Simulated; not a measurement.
# CdBr2: the cost of one run

Program: an electronic-structure code. Level of theory: DFT, LDA, PAW with the program's default frozen-core files, scalar-relativistic. These are calculated values, not measurements.

The COD entry's cell or inner coordinates are ideal or old and differ from later refinements, so a difference from it is no clean test against experiment.

1 further run of the same task is left out (it didn't finish). Runs told in other sessions of the task aren't counted.

### 1 Starting point

The structure is trigonal, space group R-3m (No. 166). The conventional cell has a = 3.950 Å, b = 3.950 Å, c = 18.670 Å, α = 90.00°, β = 90.00°, γ = 120.00°. Around Cd (site symmetry -3m) lie 6 Br at 2.76 Å. Around Br (site symmetry 3m) lie 3 Cd at 2.76 Å.

As a file:

```
CELL_PARAMETERS angstrom
1.97500 1.14027 6.22333
-1.97500 1.14027 6.22333
0.00000 -2.28053 6.22333
ATOMIC_POSITIONS crystal
Cd 0.00000 0.00000 0.00000
Br 0.25000 0.25000 0.25000
Br 0.75000 0.75000 0.75000
```

Atoms are numbered in the order of the input: Cd1, Br2, Br3.

### 2 Shortest bond scaled by 1, PAW

input.yaml reads:

```yaml
crystal:
  lattice:
    - [1.975, 1.1402667816, 6.2233333333]
    - [-1.975, 1.1402667816, 6.2233333333]
    - [0.0, -2.2805335633, 6.2233333333]
  atoms:
    - { symbol: Cd, position: [0.0, 0.0, 0.0] }
    - { symbol: Br, position: [0.25, 0.25, 0.25] }
    - { symbol: Br, position: [0.75, 0.75, 0.75] }
kpoints:
  mp_grid: { grid: [7, 7, 7] }
scf:
  occupations: { method: fermi_dirac, width: 0.03 }
hamiltonian:
  xc: lda
  pseudopotentials: { kind: paw }
output:
  forces: true
  stress: true
  eigenvalues: true
  efg: { contact_densities: true }
  populations: true
```

Command:

```
dft run input.yaml --threads 1 --pin off --max-ram 3072MiB --backend cpu --events-out ev --progress --plain --runs-dir out
```

Q: Estimate wall time and peak memory on 1 thread of Intel Xeon Platinum 8488C (Sapphire Rapids), shared host.

About 4.1 s, with a peak of 0.47 GiB.
